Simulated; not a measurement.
Method: DFT PBE, scalar-relativistic, plane waves, PAW. Several structures of ScSiS4 were relaxed, and the powder pattern of one of them was computed from 10° to 70° in 2θ (λ = 1.5406 Å; lines under 1 % are left out).

Cu Kα1 powder pattern (kinematic, no thermal factors).
| 2θ (°) | relative intensity |
| --- | --- |
| 17.71 | 2 |
| 19.73 | 28 |
| 20.55 | 5 |
| 27.25 | 4 |
| 35.01 | 3 |
| 35.87 | 49 |
| 36.46 | 47 |
| 39.50 | 100 |
| 40.07 | 2 |
| 41.26 | 7 |
| 41.69 | 1 |
| 41.79 | 7 |
| 50.99 | 2 |
| 52.07 | 30 |
| 54.85 | 2 |
| 55.28 | 2 |
| 56.22 | 5 |
| 57.52 | 25 |
| 61.84 | 2 |
| 64.88 | 1 |
| 66.90 | 19 |
| 67.66 | 18 |
| 67.67 | 2 |

Question: Which structure gives it?
A.

```cif
data_structure
_symmetry_space_group_name_H-M 'P4/mmm'
_symmetry_Int_Tables_number 123
_cell_length_a 3.4076
_cell_length_b 3.4076
_cell_length_c 11.0200
_cell_angle_alpha 90.000
_cell_angle_beta 90.000
_cell_angle_gamma 90.000
_cell_volume 127.96
loop_
_atom_site_label
_atom_site_type_symbol
_atom_site_symmetry_multiplicity
_atom_site_Wyckoff_symbol
_atom_site_fract_x
_atom_site_fract_y
_atom_site_fract_z
_atom_site_occupancy
Sc1 Sc 1 d 0.50000 0.50000 0.50000 1
Si1 Si 1 a 0.00000 0.00000 0.00000 1
S1 S 2 g 0.00000 0.00000 0.62187 1
S2 S 2 h 0.50000 0.50000 0.09618 1
```

B.

```cif
data_structure
_symmetry_space_group_name_H-M 'P4mm'
_symmetry_Int_Tables_number 99
_cell_length_a 4.5317
_cell_length_b 4.5317
_cell_length_c 8.3353
_cell_angle_alpha 90.000
_cell_angle_beta 90.000
_cell_angle_gamma 90.000
_cell_volume 171.18
loop_
_atom_site_label
_atom_site_type_symbol
_atom_site_symmetry_multiplicity
_atom_site_Wyckoff_symbol
_atom_site_fract_x
_atom_site_fract_y
_atom_site_fract_z
_atom_site_occupancy
Sc1 Sc 1 a 0.00000 0.00000 0.95402 1
Si1 Si 1 b 0.50000 0.50000 0.69897 1
S1 S 1 a 0.00000 0.00000 0.23744 1
S2 S 1 a 0.00000 0.00000 0.47245 1
S3 S 2 c 0.50000 0.00000 0.81959 1
```

C.

```cif
data_structure
_symmetry_space_group_name_H-M 'Cmmm'
_symmetry_Int_Tables_number 65
_cell_length_a 4.9246
_cell_length_b 8.9945
_cell_length_c 5.0034
_cell_angle_alpha 90.000
_cell_angle_beta 90.000
_cell_angle_gamma 90.000
_cell_volume 221.62
loop_
_atom_site_label
_atom_site_type_symbol
_atom_site_symmetry_multiplicity
_atom_site_Wyckoff_symbol
_atom_site_fract_x
_atom_site_fract_y
_atom_site_fract_z
_atom_site_occupancy
Sc1 Sc 2 a 0.00000 0.00000 0.00000 1
Si1 Si 2 c 0.50000 0.00000 0.50000 1
S1 S 4 i 0.50000 0.86220 0.00000 1
S2 S 4 j 0.00000 0.88203 0.50000 1
```

Answer: C. Its strongest line, at 2θ = 39.50°, has d = λ/(2 sin θ) = 2.280 Å and is the (1 3 1) reflection of the conventional Cmmm cell with a = 4.925 Å, b = 8.994 Å, c = 5.003 Å. The others have their strongest lines at 16.1° (A); 10.6° (B).

The cells needn't be stable.
